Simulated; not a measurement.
AgAu:

```
CELL_PARAMETERS angstrom
0.00000 2.58378 2.58378
2.58378 0.00000 2.58378
2.58378 2.58378 0.00000
ATOMIC_POSITIONS crystal
Ag 0.50000 0.50000 0.50000
Au 0.00000 0.00000 0.00000
```

The cell was built by a generator and needn't be a form met in nature.

| Property | Result |
| --- | --- |
| Program | unnamed code |
| Task | relaxation of cell and atoms |
| Functional | HF |
| Potentials or basis | built-in PAW |
| Cutoff | 420 eV (not typed: the program's choice for these potentials) |
| k mesh | 5 × 5 × 5 |
| Occupations | fermi-dirac, width 0.05 eV |
| Spin | no spin polarisation |

At the start: volume 17.25 Å³/atom.

Question: How do energy, volume and symmetry change on relaxing?

Answer: It ends after 10 steps and the volume is 25.00 Å³/atom (+44.9 %); space group Fm-3m (No. 225, to 0.05 Å).

Step by step:
```csv
step,energy change (eV),largest force (eV/Å),volume (Å³)
1,0.0000,0.0000,34.50
2,-0.8540,0.0000,39.79
3,-1.1382,0.0000,44.30
4,-1.2160,0.0000,48.85
5,-1.2151,0.0000,49.52
6,-1.2154,0.0000,49.44
7,-1.2758,0.0000,49.44
8,-1.2750,0.0000,49.86
9,-1.2746,0.0000,49.99
10,-1.2779,0.0000,49.99
```

Final structure:
```yaml
crystal:
  lattice:
    - [0.00000, 2.92390, 2.92390]
    - [2.92390, 0.00000, 2.92390]
    - [2.92390, 2.92390, 0.00000]
  atoms:
    - { symbol: Ag, position: [0.50000, 0.50000, 0.50000] }
    - { symbol: Au, position: [0.00000, 0.00000, 0.00000] }
```

Caveat: the k mesh is coarse (spacing up to 0.42 Å⁻¹), so the values aren't converged, least of all with exact exchange; the volume moved by over 15 %; the plane-wave basis is chosen anew once the cell has moved, so the energies of steps on either side of that aren't comparable; the pressure holds a Pulay correction of +0.6 GPa for the finite cutoff; the PAW data sets come from PBE, with cores solved anew for the run's functional, which leaves a small shift of forces and pressure.

Time and hardware: the HF cell relaxation behind this (2 atoms in its input) needed 1.9 min of wall time on one NVIDIA H100 GPU, with 2 threads of AMD EPYC 7R13 (Zen 3). The host was shared with other jobs. The program was a development build.
